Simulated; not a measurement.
**Calculated with an electronic-structure code: LuTiGe, settings compared**

Launch command:

```bash
dft run input.yaml --threads 1 --pin off --max-ram 2560MiB --backend cpu --events-out ev --progress --plain --runs-dir out
```

Input:

```yaml
crystal:
  lattice:
    - [3.97252, 0.0, 0.0]
    - [0.0, 3.97252, 0.0]
    - [0.0, 0.0, 7.595744]
  atoms:
    - { symbol: Ti, position: [0.75, 0.25, 0.0] }
    - { symbol: Ti, position: [0.25, 0.75, 0.0] }
    - { symbol: Lu, position: [0.25, 0.25, 0.65] }
    - { symbol: Lu, position: [0.75, 0.75, 0.35] }
    - { symbol: Ge, position: [0.25, 0.25, 0.222] }
    - { symbol: Ge, position: [0.75, 0.75, 0.778] }
  symmetry: { tolerance: 0.0003 }
kpoints:
  mp_grid: { grid: [5, 5, 3], shift: [0, 0, 0] }
magnetization:
  spin_polarized: false
scf:
  occupations: { method: fermi_dirac, width: 0.0958 }
hamiltonian:
  pseudopotentials: { kind: paw }
  xc: r2scan
basis:
  ecutwfc: 500
output:
  forces: true
  stress: true
  eigenvalues: true
```

Origin of the cell: a known structure type with other elements, at an estimated volume, so it need not be a known compound.

Output of this run (shortened):

```
Pseudopotentials: kind: paw
Pseudopotential: Ti, paw, valence charge 12, recommended cutoff 500 eV (meta_gga), Ti.paw
Pseudopotential: Lu, paw, valence charge 25, recommended cutoff 500 eV (meta_gga), Lu.paw
Pseudopotential: Ge, paw, valence charge 14, recommended cutoff 500 eV (meta_gga), Ge.paw
Functional definition: r2SCAN
  exchange = r2scan_x(k0 = k0, k1 = k1, a1 = a1)
  correlation = r2scan_c
Crystal: 6 atoms, lattice volume = 119.868 Å³
Basis set: ecut = 500 eV, 3051 PW (Γ), exchange–correlation on 120×120×240 points (64 copies of the dense FFT grid, shifted against one another)
Bands: 62, of which v1, the nominal top of the filled ones, is band 51 counted from 1 (50 counted from 0)
Symmetry: 16 space group operations
[… 11 lines left out …]
Initial density: superposition of atomic densities (neutral atoms: chi_scale 0, normalization atom), corrected by the library's trained network
Functional: x = r2scan, c = r2scan; τ floored in thin density (d = 2e-4 eV/Å³)
SCF iter   1: F=—  HF=-43106.265813 eV  Δρ=2.13e-2  dr2=1.42e0  dr2_τ=6.87e-2
SCF iter   2: F=—  HF=-43106.279109 eV  Δρ=1.34e-2  dr2=7.76e-1  dr2_τ=4.12e-2  defer=9
SCF iter   3: F=—  HF=-43106.233896 eV  Δρ=3.67e-3  dr2=2.60e-2  dr2_τ=7.09e-4  defer=5
SCF iter   4: F=—  HF=-43106.237432 eV  Δρ=1.44e-3  dr2=2.93e-3  dr2_τ=1.54e-4  defer=5
SCF iter   5: F=—  HF=-43106.234332 eV  Δρ=6.29e-4  dr2=1.25e-3  dr2_τ=1.21e-4  defer=5
SCF iter   6: F=—  HF=-43106.234386 eV  Δρ=3.26e-4  dr2=6.63e-5  dr2_τ=6.58e-6  defer=5
SCF iter   7: F=—  HF=-43106.234498 eV  Δρ=1.66e-4  dr2=3.59e-5  dr2_τ=1.39e-6  defer=5
SCF iter   8: F=—  HF=-43106.234496 eV  Δρ=4.85e-5  dr2=3.72e-6  dr2_τ=2.07e-7  defer=5
SCF iter   9: F=—  HF=-43106.234497 eV  Δρ=1.56e-5  dr2=3.34e-7  dr2_τ=2.72e-8  defer=5
SCF iter  10: F=—  HF=-43106.234497 eV  Δρ=9.81e-6  dr2=2.65e-7  dr2_τ=6.54e-9
SCF iter  11: F=-43106.234497 eV  HF=-43106.234497 eV  Δρ=4.78e-6  dr2=6.04e-8  dr2_τ=2.10e-9
SCF 1 converged in 11 iterations: F = -43106.234497 eV  dr2 = 6.04e-8
SCF converged after 11 iterations
Free energy (F): -43106.234497 eV
Harris-Foulkes:  -43106.234497 eV  (|F-HF|=1.05e-7)
Internal energy: -43106.055634 eV  (E = F + TS)
E sigma→0 (E₀):  -43106.145065 eV
Entropy (-TS):   -0.178864 eV (-29.811 meV/atom)
Fermi energy:    13.929019 eV
--- Per-component energies (eV) ---
  E_band       = -485.286050
  E_kinetic    = 1612.568265
  E_local      = -19031.081559  (includes V_loc(G=0)·N_el)
  E_nonlocal   = 1994.484130
  E_hartree    = 8079.422990
  E_xc         = -757.091620
  E_vxc        = -991.243340  (∫ρ·V_xc dr)
  E_paw        = -20949.206474  (= ΣΔE_a)
  E_vpaw       = -286.753246  (= ΣTr[D̂ρ^β])
  E_aug_tail   = 0.000239  (compensation charges beyond the density's cutoff)
  E_vtau       = 57.891089  (kinetic-family band-sum trace: ∫τ·v_τ [+ j·A + Jᵃ·Aᵃ] dr)
  E_ewald      = -14053.828206
  E_core_change = -1.323400  (= ΣΔE_core)
  E_smearing   = -0.178864  (= −TS)
  Σ components = -43106.234497   (vs F -43106.234497, Δ=0.00e0)
--- Forces (eV/Å), atoms counted from 1 ---
  atom   1  Ti     0.000000     0.000000    -0.000000
  atom   2  Ti     0.000000     0.000000     0.000000
  atom   3  Lu     0.000000     0.000000     0.375482
  atom   4  Lu     0.000000     0.000000    -0.375482
  atom   5  Ge     0.000000     0.000000     1.673231
  atom   6  Ge     0.000000     0.000000    -1.673231
  max |Σ_I F_I| component: 0.00e0 eV/Å
--- Stress (GPa, compression-positive) ---
        2.430663       0.000000       0.000000
        0.000000       2.430663       0.000000
        0.000000       0.000000       0.269042
  P = ⅓ Tr σ = 1.7101 GPa (17.101 kbar)
```

The same input was run again with these changes:

1. `hamiltonian.dispersion` default → d3bjatm; `hamiltonian.hubbard` default → { sites: [{ species: Ti, l: d, u_eff: 4.0 }], double_counting: fll }
2. `scf.initial_density.chi_scale` default → 0.3; `scf.eigensolver.kind` default → davidson; `basis.precision` default → f64
3. `scf.eigensolver.kind` default → davidson
4. `scf.occupations` misspelt as OCCUPATIONS; `scf.max_iter` default → 75

```tsv
run	end	SCF iterations	P (GPa)	max force component (eV/Å)	moment (μB)	ΔE(σ→0) (meV/atom)
base	converged	11	1.71	1.673	–	0
1	converged	15	2.83	1.897	–	–
2	converged	14	1.71	1.673	–	0.00
3	converged	13	1.71	1.673	–	0.00
4	input refused	0	–	–	–	–
```

Energies are compared only where functional, datasets, charge and starting cell are the same.

Caveats of the base run: no moments, though an odd count or open d shells may carry them; no spin-orbit coupling, though heavy elements are present; the k mesh is coarse if the cell is a metal.

Time of the base run: 25 s of wall time on 1 CPU thread(s) of a shared host, from the program's own first density.
